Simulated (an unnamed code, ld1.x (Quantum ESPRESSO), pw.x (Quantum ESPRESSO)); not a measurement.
## From atom to crystal: RRKJ potential for B (Z = 5)

B (Z = 5), norm-conserving RRKJ (Kleinman–Bylander form), made with ld1.x (Quantum ESPRESSO) 7.5 (PBE, scalar-relativistic). Core [He], reference 2s2 2p1. Waves: 2p (bound): rc 2.50 bohr; 2s (bound): rc 1.20 bohr. Local part: the s channel. Core correction: none. rho0 = 0.005.

Crystal test: sc B in pw.x 7.5, no spin, 17³ k-points, Fermi–Dirac smearing 0.01 Ry, cutoffs 70/280 Ry. The reference is all-electron LAPW (unnamed code) with the same functional, mesh and smearing; V0 and B0 come from Birch–Murnaghan fits to the pressures at five volumes. Errors are pseudo minus all-electron; Δ is the rms difference of the E(V) curves that follow from these fits, minima aligned, over ±6 % about the mean V0. Mesh and smearing are coarse, so the numbers serve the comparison and aren't converged zero-temperature values; the lattice is a test structure that the element need not adopt.

```json
{"V (Å³/atom)": "6.385", "P all-electron (GPa)": "12.58", "P pseudo (GPa)": "7.87"}
{"V (Å³/atom)": "6.553", "P all-electron (GPa)": "5.67", "P pseudo (GPa)": "1.67"}
{"V (Å³/atom)": "6.721", "P all-electron (GPa)": "-0.49", "P pseudo (GPa)": "-3.87"}
{"V (Å³/atom)": "6.889", "P all-electron (GPa)": "-5.97", "P pseudo (GPa)": "-8.82"}
{"V (Å³/atom)": "7.057", "P all-electron (GPa)": "-10.85", "P pseudo (GPa)": "-13.25"}
```

All-electron: a0 = 1.886 Å (V0 = 6.71 Å³/atom), B0 = 233.9 GPa.

Pseudopotential: mean pressure error (GPa): -3.47; a0 (Å): 1.876; a0 error (%): -0.53; B0 error (%): -4.8; Δ (meV/atom): 5.4. The largest radius (2.50 bohr) exceeds half the bond length (1.78 bohr), so the spheres overlap, which is one possible source of error among others.

Task: At the middle volume, how do free energy and pressure move when the wave cutoff is lowered (ecutrho kept at four times it)?

Result:

```csv
cutoff (Ry),shift of F (meV/atom),shift of P (GPa)
32,+20.6,+0.22
42,+17.1,-0.26
56,+5.6,-0.41
```

The run at the middle volume (165 k-points, 5 iterations) took about 2 s on one core of a shared host (Neoverse-V2, 96 threads, 742 GiB, load 43).
